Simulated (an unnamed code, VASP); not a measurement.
## CsH: VASP beside the unnamed code

```
Cs H
1.0
     0.00000    3.18927    3.18927
     3.33342    0.00000    3.18927
     3.33342    3.18927    0.00000
Cs H
1 1
Direct
  0.00000 0.00000 0.00000
  0.50000 0.50000 0.50000
```

Change from the starting cell: uniaxial_x strain +4.5%.

Alike in both runs: task single point; functional PBE; k mesh 8 × 8 × 8; occupations fermi-dirac, width 0.02 eV; no spin polarisation.

```csv
,VASP,unnamed code
version,VASP 6.6.1,unnamed code
potentials or method,"VASP PAW PBE potentials, release 64 (Cs_sv, H)","plane waves, PAW"
plane-wave cutoff (eV),520,420
valence electrons in the cell,10,10
```

```csv
,VASP,unnamed code,unnamed code less VASP
gap on the k mesh at the Fermi level (eV),2.35,2.37,+0.015
pressure (GPa),-0.1,-0.1,-0.01
largest component of the traceless stress (GPa),0.45,0.44,-0.011
```

Caveats: spin-orbit coupling is left out, which moves the levels of the heavy elements. A k mesh can miss the band edges.

Cost of the runs:

- unnamed code: 0.89 s of wall time on 4 threads of an Arm Neoverse V1, started by `dft run input.yaml --threads 4 --pin off --max-ram 3686MiB --backend cpu --events-out ev --progress --plain --runs-dir out`.

Each run was timed once on a host shared with other jobs, which can slow it. A run may also have computed things that aren't shown. The unnamed code was a development build. These times show the scale of the cost.
